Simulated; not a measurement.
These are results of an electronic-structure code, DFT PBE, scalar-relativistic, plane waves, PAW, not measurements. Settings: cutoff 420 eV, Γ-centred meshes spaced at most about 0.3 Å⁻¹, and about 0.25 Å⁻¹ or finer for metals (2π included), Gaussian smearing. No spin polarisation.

Temperature and zero-point effects are left out.

Question: Order these relaxed structures of Ta3BiO3 by energy, lowest first, with the energy over the lowest of them.
A.

```xyz
7
Lattice="3.6497 0.0000 0.0000 0.0000 3.6497 0.0000 0.0000 0.0000 10.0928" Properties=species:S:1:pos:R:3 pbc="T T T"
Ta    0.0000    0.0000    2.5353
Ta    0.0000    0.0000    6.7890
Ta    1.8248    1.8248    3.6067
Bi    1.8248    1.8248    0.6307
O     0.0000    1.8248    7.3521
O     1.8248    0.0000    7.3521
O     0.0000    0.0000    4.8904
```

B.

```xyz
7
Lattice="3.9905 -3.1471 0.0000 3.9905 3.1471 0.0000 -2.9814 0.0000 4.8899" Properties=species:S:1:pos:R:3 pbc="T T T"
Ta    0.2140    0.0000    4.2600
Ta    2.4614   -1.4330    2.7757
Ta    2.4614    1.4330    2.7757
Bi    6.1926    0.0000    0.2609
O     0.4978    1.4123    2.6951
O     0.4978   -1.4123    2.6951
O     2.7881    0.0000    1.2996
```

C.

```xyz
7
Lattice="5.1010 0.0000 0.0000 1.9633 4.7671 0.0000 1.8324 1.8779 4.7065" Properties=species:S:1:pos:R:3 pbc="T T T"
Ta    4.1960    1.8101    2.6530
Ta    4.4634    4.1619    0.7181
Ta    4.2415    4.5991    3.9328
Bi    6.8191    3.6124    2.3353
O     4.4152    5.5577    2.1638
O     7.6545    5.9351    3.9935
O     3.8815    2.2524    0.6083
```

Answer: B (0 meV/atom), C (103 meV/atom), A (239 meV/atom). Forms: B Cm; C P1; A P4mm. Counting O atoms around Bi and Ta (those within 1.25 times the shortest such distance or 1.15 times the sum of covalent radii, 1.27 where that leaves under three; the shortest distance is added where it exceeds 1.18 times the sum of covalent radii; a slash parts the counts of unlike sites): B has Ta 3, Bi 12 from 3.3 Å; C has Ta 3, Bi 8 from 2.9 Å; A has Ta 1/4 from 2.9 Å/5, Bi 4 from 3.8 Å. All come from invented guesses.

No dispersion correction is applied, so the spacing and binding between layers, chains or molecules are poorly described (P4mm), and this can change margins and order among such cells. Spin–orbit coupling, which can matter for Bi and Ta, is left out. Cells relaxed within their symmetry can be saddle points. Some structure types and database cells were kept out of the candidates from the start, so a known form may be missing.
